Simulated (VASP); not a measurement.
Set up this calculation in VASP 6.6.1, as the native input.

```
Task                   : single point
Functional             : PBEsol
Potentials or basis    : VASP PAW PBE potentials, release 64 (C, Si, H)
Cutoff                 : 450 eV
k mesh                 : 8 × 8 × 1
Occupations            : gaussian, width 0.05 eV
Spin                   : no spin polarisation
Further INCAR settings : ALGO = Normal; EDIFF = 1e-07; NBANDS = 28
```

The structure of Si2HC2 lies in POSCAR:

```
Si2HC2
1.0
    3.0800000000      0.0000000000      0.0000000000
   -1.5400000000      2.6673580000      0.0000000000
    0.0000000000      0.0000000000     23.7900000000
C Si H
4 4 2
Direct
    1.0000000000      1.0000000000      0.3207920000
    0.3333330000      0.6666670000      0.4250820000
    0.6666670000      0.3333330000      0.5313270000
    0.3333330000      0.6666670000      0.6370710000
    0.3333330000      0.6666670000      0.3457160000
    0.6666670000      0.3333330000      0.4517000000
    0.3333330000      0.6666670000      0.5576380000
    0.0000000000      0.0000000000      0.6629990000
    0.0000000000      0.0000000000      0.7204251744
    0.0000000000      0.0000000000      0.2741110000
```

One way to write it, as run:

INCAR

```
PREC     = Accurate       # precision mode
ENCUT    = 450            # plane-wave cutoff, eV
EDIFF    = 1E-7           # SCF threshold, eV
ISMEAR   = 0              # smearing method
SIGMA    = 0.05           # smearing width, eV
LREAL    = False          # projectors in reciprocal space
LASPH    = True           # aspherical terms in the spheres
NELM     = 100            # most SCF steps
ALGO     = Normal         # electronic algorithm
ISIF     = 2              # what is computed and relaxed
LWAVE    = False          # write WAVECAR
LCHARG   = False          # write CHGCAR
GGA      = PS             # functional
NBANDS   = 28             # bands
```

KPOINTS

```
regular mesh
0
Gamma
  8 8 1
```

Potentials or basis: VASP PAW PBE potentials, release 64 (C, Si, H).

The run is started by

```sh
$ cat potpaw_PBE.64/C/POTCAR potpaw_PBE.64/Si/POTCAR potpaw_PBE.64/H/POTCAR > POTCAR
$ mpirun -np 1 vasp_std > vasp.out
```

It gave:

The largest force is 3.090 eV/Å. The band gap on the k mesh is 2.40 eV, indirect (least direct gap 3.59 eV).

Caveat: the PAW data sets were made with another functional, which shifts forces and pressure a little.

Wall time 120 s on 1 thread of Intel(R) Xeon(R) Platinum 8259CL CPU @ 2.50GHz (Skylake/Cascade Lake), on a shared host, peak memory 0.3 GiB.
